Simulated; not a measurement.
The calculation used an electronic-structure code, DFT PBE, scalar-relativistic, plane waves, PAW, and for the lanthanide a 4f-in-core norm-conserving potential. Settings: cutoff 770 eV, Γ-centred meshes spaced at most about 0.3 Å⁻¹, and about 0.25 Å⁻¹ or finer for metals (2π included), Gaussian smearing. No spin polarisation.

Each guess is relaxed in cell and atoms at zero pressure, on a coarse mesh first where it starts far from rest and then on a converged one. The steps can't lower the symmetry of the start, but it can rise. Energies are static (0 K, no zero-point motion).

Two unrelaxed guesses for Sr4Er:

A.

```
CELL_PARAMETERS angstrom
5.42153 0.00000 0.00000
0.00000 5.42153 0.00000
0.00000 0.00000 5.42153
ATOMIC_POSITIONS crystal
Sr 0.25000 0.25000 0.25000
Sr 0.75000 0.75000 0.25000
Sr 0.25000 0.75000 0.75000
Sr 0.75000 0.25000 0.75000
Er 0.00000 0.00000 0.00000
```

B.

```
CELL_PARAMETERS angstrom
5.78276 0.00000 0.00000
-2.89138 5.00801 0.00000
0.00000 0.00000 5.75891
ATOMIC_POSITIONS crystal
Sr 0.50000 0.00000 0.50000
Sr 0.00000 0.50000 0.50000
Sr 0.50000 0.50000 0.50000
Sr 0.00000 0.00000 0.50000
Er 0.00000 0.00000 0.00000
```

Problem. Do they relax into the same structure? If not, which is lower?

Solution. No. A ends lower, by 193 meV/atom. A: P-43m at 31.9 Å³/atom → P-43m at 56.7 Å³/atom; B: P6/mmm at 33.4 Å³/atom → P6/mmm at 72.0 Å³/atom. Counting all near atoms (those within 1.25 times the shortest distance at each site; a plus sign parts nearer from farther groups; a slash parts the counts of unlike sites), the end of A has Sr 1+3, Er 4 and the end of B has Sr 6/2+6, Er 2. End of A. Conventional cell: a = 6.568 Å. Sr has 1 Er at 3.30 Å and 3 Sr at 3.90 Å; Er has 4 Sr at 3.30 Å. End of B. Conventional cell: a = 8.011 Å, c = 6.474 Å. Sr on a site of symmetry mmm has 6 Sr at 4.01 Å; Sr on a site of symmetry 6/mmm has 2 Er at 3.24 Å and 6 Sr at 4.01 Å; Er is surrounded by 2 Sr at 3.24 Å.

Ends held by symmetry can be saddle points. Neither end is the lowest form computed: that has space group R-3m (No. 166) and lies 145 meV/atom below the better end. Even the lowest of the cells shown lies +0.74 eV/atom against the elements. Some types were kept out of the candidates beforehand, so the set may lack a known form.

The lanthanide is trivalent by construction, without f bands, f moments or other valences. The reference runs of the other elements, and any phases without the lanthanide, used 420 eV, which shifts energies against them by under 10 meV/atom. The lanthanide's reference is the lowest of its hcp, dhcp and fcc cells.
